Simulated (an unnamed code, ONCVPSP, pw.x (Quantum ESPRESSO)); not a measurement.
## Equation-of-state test of one ONCV potential (O)

```json
{"Element": "O (Z = 8)", "Generator": "ONCVPSP 4.0.1", "Type": "optimised norm-conserving Vanderbilt (ONCV)", "Functional": "PBE", "Relativity": "scalar-relativistic", "Frozen core": "[He]", "Valence charge": "6", "Reference configuration": "2s2 2p4", "Partial waves": "2s: rc 0.65 bohr, ncon 3, nbas 7, qcut 12.4 1/bohr, 2 projectors, debl 2.4 Ha; 2p: rc 1.50 bohr, ncon 4, nbas 7, qcut 10 1/bohr, 2 projectors, debl 2.8 Ha; d scattering state at 0.12 Ha: rc 1.45 bohr, ncon 4, nbas 8, qcut 5.8 1/bohr, 2 projectors, debl 0.4 Ha", "Local potential": "polynomial inside 0.65 bohr (lpopt 2, dvloc0 0 Ha)", "Core correction": "Teter function, fcfact 2.75, rcfact 1.25"}
```

Crystal test: bcc O in pw.x 7.5, no spin, 18³ k-points, Fermi–Dirac smearing 0.01 Ry, cutoffs 130/520 Ry. The reference is all-electron LAPW (unnamed code) with the same functional, mesh and smearing; V0 and B0 come from Birch–Murnaghan fits to the pressures at five volumes. Errors are pseudo minus all-electron; Δ is the rms difference of the E(V) curves that follow from these fits, minima aligned, over ±6 % about the mean V0. Mesh and smearing are coarse, so the numbers serve the comparison and aren't converged zero-temperature values; the lattice is a test structure that the element need not adopt. Spin polarisation is left out.

All-electron: a0 = 2.500 Å (V0 = 7.82 Å³/atom), B0 = 147.5 GPa.

Q: How far does the potential miss the all-electron equation of state?

A: mean pressure error (GPa): -0.12; a0 (Å): 2.500; a0 error (%): -0.03; B0 error (%): +0.1; Δ (meV/atom): 0.2.

| V (Å³/atom) | P all-electron (GPa) | P pseudo (GPa) |
| --- | --- | --- |
| 7.368 | 10.01 | 9.86 |
| 7.562 | 5.27 | 5.14 |
| 7.756 | 1.16 | 1.03 |
| 7.950 | -2.41 | -2.52 |
| 8.144 | -5.50 | -5.61 |

The run at the middle volume (195 k-points, 6 iterations) took about 50 s on one core of a shared host (Intel(R) Xeon(R) Processor @ 2.60GHz, 24 threads, 31 GiB, load 12).
